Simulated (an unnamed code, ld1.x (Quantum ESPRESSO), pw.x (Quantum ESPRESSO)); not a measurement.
**ruthenium (Ru): does the TM potential hold in the solid?**

* Element: ruthenium
* Generator: ld1.x (Quantum ESPRESSO) 7.5
* Type: norm-conserving Troullier–Martins (Kleinman–Bylander form)
* Functional: PBEsol
* Relativity: scalar-relativistic
* Frozen core: [Kr]
* Valence charge: 8
* Reference configuration: 4d5 5s0 5p0 (charge +3)
* Partial waves: 5s (bound, empty): rc 2.20 bohr; 4d (bound): rc 1.40 bohr; 4f channel at -0.2 Ry: rc 2.40 bohr; 5p (bound, empty): rc 2.70 bohr
* Local potential: the p channel
* Core correction: Bessel-smoothed model core inside 0.70 bohr

Crystal test: bcc Ru in pw.x 7.5, no spin, 15³ k-points, Fermi–Dirac smearing 0.01 Ry, cutoffs 85/340 Ry. The reference is all-electron LAPW (unnamed code) with the same functional, mesh and smearing; V0 and B0 come from Birch–Murnaghan fits to the pressures at five volumes. Errors are pseudo minus all-electron; Δ is the rms difference of the E(V) curves that follow from these fits, minima aligned, over ±6 % about the mean V0. Mesh and smearing are coarse, so the numbers serve the comparison and aren't converged zero-temperature values; the lattice is a test structure that the element need not adopt.

| V (Å³/atom) | P all-electron (GPa) | P pseudo (GPa) |
| --- | --- | --- |
| 13.080 | 18.34 | 48.28 |
| 13.424 | 8.71 | 35.73 |
| 13.768 | 0.38 | 24.86 |
| 14.112 | -6.82 | 15.34 |
| 14.456 | -13.03 | 7.09 |

All-electron: a0 = 3.021 Å (V0 = 13.79 Å³/atom), B0 = 307.4 GPa.

Pseudopotential: mean pressure error (GPa): +24.74. The pressure does not cross zero within the volumes sampled, so no fit is given. The largest radius (2.70 bohr) exceeds half the bond length (2.47 bohr), so the spheres overlap, which is one possible source of error among others. This is a poor potential for the solid.

**Question.** At the middle volume, how do free energy and pressure move when the wave cutoff is lowered (ecutrho kept at four times it)?

**Answer.**

```json
{"cutoff (Ry)": "38", "shift of F (meV/atom)": "+2299.2", "shift of P (GPa)": "-116.30"}
{"cutoff (Ry)": "51", "shift of F (meV/atom)": "+208.8", "shift of P (GPa)": "-13.21"}
{"cutoff (Ry)": "68", "shift of F (meV/atom)": "+7.0", "shift of P (GPa)": "-1.90"}
```

Input at the middle volume:

```
&control
  calculation='scf', prefix='x', pseudo_dir='./', outdir='./tmp', tstress=.true., disk_io='none'
/
&system
  ibrav=0, nat=1, ntyp=1, ecutwfc=85, ecutrho=340, nbnd=11,
  occupations='smearing', smearing='fd', degauss=0.01
/
&electrons
  conv_thr=1e-09, mixing_beta=0.4, electron_maxstep=70
/
ATOMIC_SPECIES
Ru 1.0 Ru.UPF
CELL_PARAMETERS angstrom
  -1.50986096 1.50986096 1.50986096
  1.50986096 -1.50986096 1.50986096
  1.50986096 1.50986096 -1.50986096
ATOMIC_POSITIONS crystal
Ru 0.0000 0.0000 0.0000
K_POINTS automatic
15 15 15 0 0 0
```

```bash
pw.x < Ru.scf.in > Ru.scf.out
```

Lines of the output:

```
Message from routine setup:
     using ibrav=0 with symmetry is DISCOURAGED, use correct ibrav instead
     lattice parameter (alat)  =       4.9419  a.u.
     unit-cell volume          =      92.9111 (a.u.)^3
     number of electrons       =         8.00
     number of Kohn-Sham states=           11
     kinetic-energy cutoff     =      85.0000  Ry
     charge density cutoff     =     340.0000  Ry
     scf convergence threshold =      1.0E-09
     Exchange-correlation= PBESOL
     number of k points=   120  Fermi-Dirac smearing, width (Ry)=  0.0100
     iteration #  1     ecut=    85.00 Ry     beta= 0.40
     total energy              =     -79.58890203 Ry
     estimated scf accuracy    <       3.60393424 Ry
     iteration #  2     ecut=    85.00 Ry     beta= 0.40
     total energy              =     -79.64663422 Ry
     estimated scf accuracy    <       0.34956659 Ry
     iteration #  3     ecut=    85.00 Ry     beta= 0.40
     total energy              =     -79.73473388 Ry
     estimated scf accuracy    <       0.00846400 Ry
     iteration #  4     ecut=    85.00 Ry     beta= 0.40
     total energy              =     -79.73734845 Ry
     estimated scf accuracy    <       0.00009063 Ry
     iteration #  5     ecut=    85.00 Ry     beta= 0.40
     total energy              =     -79.73717717 Ry
     estimated scf accuracy    <       0.00032109 Ry
     iteration #  6     ecut=    85.00 Ry     beta= 0.40
     total energy              =     -79.73725779 Ry
     estimated scf accuracy    <       0.00000393 Ry
     iteration #  7     ecut=    85.00 Ry     beta= 0.40
     total energy              =     -79.73725571 Ry
     estimated scf accuracy    <       0.00000380 Ry
     iteration #  8     ecut=    85.00 Ry     beta= 0.40
     total energy              =     -79.73725638 Ry
     estimated scf accuracy    <       0.00000001 Ry
     iteration #  9     ecut=    85.00 Ry     beta= 0.40
     total energy              =     -79.73725639 Ry
     estimated scf accuracy    <          1.4E-09 Ry
     iteration # 10     ecut=    85.00 Ry     beta= 0.40
     the Fermi energy is    17.0899 ev
!    total energy              =     -79.73725639 Ry
     estimated scf accuracy    <          1.1E-10 Ry
     smearing contrib. (-TS)   =      -0.00813138 Ry
     The total energy is F=E-TS. E is the sum of the following terms:
     one-electron contribution =      15.35766597 Ry
     hartree contribution      =       2.07891920 Ry
     xc contribution           =     -56.35030886 Ry
     ewald contribution        =     -40.81540132 Ry
     convergence has been achieved in  10 iterations
          total   stress  (Ry/bohr**3)                   (kbar)     P=      248.58
     Message from routine punch:
     Nothing written, as per user request (disk_io='none')
```

The run at the middle volume (120 k-points, 10 iterations) took about 23 s on one core of a shared host (Neoverse-V1, 32 threads, 247 GiB, load 18).
